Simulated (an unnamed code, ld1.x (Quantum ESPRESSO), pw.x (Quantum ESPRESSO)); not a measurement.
From atom to crystal: TM potential for tantalum (Ta)

```json
{
  "Element": "Ta (Z = 73)",
  "Generator": "ld1.x (Quantum ESPRESSO) 7.5",
  "Type": "norm-conserving Troullier–Martins (Kleinman–Bylander form)",
  "Functional": "PBEsol",
  "Relativity": "scalar-relativistic",
  "Frozen core": "[Xe] 4f14",
  "Valence charge": "5",
  "Reference configuration": "5d4 6s1 6p0",
  "Partial waves": "6s (bound): rc 3.00 bohr; 6p (bound, empty): rc 4.20 bohr; 5d (bound): rc 1.60 bohr",
  "Local potential": "the d channel",
  "Core correction": "Bessel-smoothed model core inside 1.30 bohr"
}
```

Crystal test: sc Ta in pw.x 7.5, no spin, 12³ k-points, Fermi–Dirac smearing 0.01 Ry, cutoffs 50/200 Ry. The reference is all-electron LAPW (unnamed code) with the same functional, mesh and smearing; V0 and B0 come from Birch–Murnaghan fits to the pressures at five volumes. Errors are pseudo minus all-electron; Δ is the rms difference of the E(V) curves that follow from these fits, minima aligned, over ±6 % about the mean V0. Mesh and smearing are coarse, so the numbers serve the comparison and aren't converged zero-temperature values; the lattice is a test structure that the element need not adopt.

```csv
V (Å³/atom),P all-electron (GPa),P pseudo (GPa)
18.657,10.78,47.37
19.148,5.93,43.71
19.639,1.64,40.35
20.130,-2.16,37.27
20.621,-5.52,34.44
```

All-electron: a0 = 2.707 Å (V0 = 19.84 Å³/atom), B0 = 154.9 GPa.

Pseudopotential: mean pressure error (GPa): +38.50. The pressure does not cross zero within the volumes sampled, so no fit is given. The largest radius (4.20 bohr) exceeds half the bond length (2.55 bohr), so the spheres overlap, which is one possible source of error among others. This is a poor potential for the solid. Note: ghost states, extra bound levels that the all-electron valence spectrum of the same l lacks: s at -36.1 eV, p at -4.6 eV. A true bound ghost makes a file unfit for plane-wave use. Atomic configuration tests: 2 of 7 tests not solved or not reliable.

At the middle volume, how do free energy and pressure move when the wave cutoff is lowered (ecutrho kept at four times it)?

```
cutoff (Ry)  shift of F (meV/atom)  shift of P (GPa)
         22                 +318.5             -1.31
         30                 +158.4             -3.06
         40                  +32.8             -1.02
```

Input at the middle volume:

```
&control
  calculation='scf', prefix='x', pseudo_dir='./', outdir='./tmp', tstress=.true., disk_io='low'
/
&system
  ibrav=0, nat=1, ntyp=1, ecutwfc=50, ecutrho=200, nbnd=9,
  occupations='smearing', smearing='fd', degauss=0.01
/
&electrons
  conv_thr=1e-09, mixing_beta=0.4, electron_maxstep=70
/
ATOMIC_SPECIES
Ta 1.0 Ta.UPF
CELL_PARAMETERS angstrom
  2.69798661 0.00000000 0.00000000
  0.00000000 2.69798661 0.00000000
  0.00000000 0.00000000 2.69798661
ATOMIC_POSITIONS crystal
Ta 0.0000 0.0000 0.0000
K_POINTS automatic
12 12 12 0 0 0
```

```bash
pw.x < Ta.scf.in > Ta.scf.out
```

Lines of the output:

```
Message from routine setup:
     using ibrav=0 with symmetry is DISCOURAGED, use correct ibrav instead
     lattice parameter (alat)  =       5.0985  a.u.
     unit-cell volume          =     132.5305 (a.u.)^3
     number of electrons       =         5.00
     number of Kohn-Sham states=            9
     kinetic-energy cutoff     =      50.0000  Ry
     charge density cutoff     =     200.0000  Ry
     scf convergence threshold =      1.0E-09
     Exchange-correlation= PBESOL
     number of k points=    84  Fermi-Dirac smearing, width (Ry)=  0.0100
     iteration #  1     ecut=    50.00 Ry     beta= 0.40
     total energy              =     -48.00321982 Ry
     estimated scf accuracy    <       2.35109622 Ry
     iteration #  2     ecut=    50.00 Ry     beta= 0.40
     total energy              =     -47.51334372 Ry
     estimated scf accuracy    <       0.65654253 Ry
     iteration #  3     ecut=    50.00 Ry     beta= 0.40
     total energy              =     -47.59411967 Ry
     estimated scf accuracy    <       0.02236887 Ry
     iteration #  4     ecut=    50.00 Ry     beta= 0.40
     total energy              =     -47.59724353 Ry
     estimated scf accuracy    <       0.03222920 Ry
     iteration #  5     ecut=    50.00 Ry     beta= 0.40
     total energy              =     -47.60085471 Ry
     estimated scf accuracy    <       0.00079727 Ry
     iteration #  6     ecut=    50.00 Ry     beta= 0.40
     c_bands:  2 eigenvalues not converged
     c_bands:  1 eigenvalues not converged
     c_bands:  1 eigenvalues not converged
     c_bands:  1 eigenvalues not converged
     total energy              =     -47.60115463 Ry
     estimated scf accuracy    <       0.00009921 Ry
     iteration #  7     ecut=    50.00 Ry     beta= 0.40
     c_bands:  2 eigenvalues not converged
     c_bands:  1 eigenvalues not converged
     c_bands:  1 eigenvalues not converged
     total energy              =     -47.60114853 Ry
     estimated scf accuracy    <       0.00002335 Ry
     iteration #  8     ecut=    50.00 Ry     beta= 0.40
     c_bands:  1 eigenvalues not converged
     total energy              =     -47.60115225 Ry
     estimated scf accuracy    <       0.00000037 Ry
     iteration #  9     ecut=    50.00 Ry     beta= 0.40
     total energy              =     -47.60115241 Ry
     estimated scf accuracy    <       0.00000004 Ry
     iteration # 10     ecut=    50.00 Ry     beta= 0.40
     the Fermi energy is    10.3456 ev
!    total energy              =     -47.60115242 Ry
     estimated scf accuracy    <          2.9E-10 Ry
     smearing contrib. (-TS)   =      -0.00690412 Ry
     The total energy is F=E-TS. E is the sum of the following terms:
     one-electron contribution =       6.40243127 Ry
     hartree contribution      =       2.14160493 Ry
     xc contribution           =     -42.22575091 Ry
     ewald contribution        =     -13.91253358 Ry
     convergence has been achieved in  10 iterations
          total   stress  (Ry/bohr**3)                   (kbar)     P=      403.51
```

The run at the middle volume (84 k-points, 10 iterations) took about 7.2 s on one core of a shared host (Neoverse-V1, 32 threads, 247 GiB, load 10).
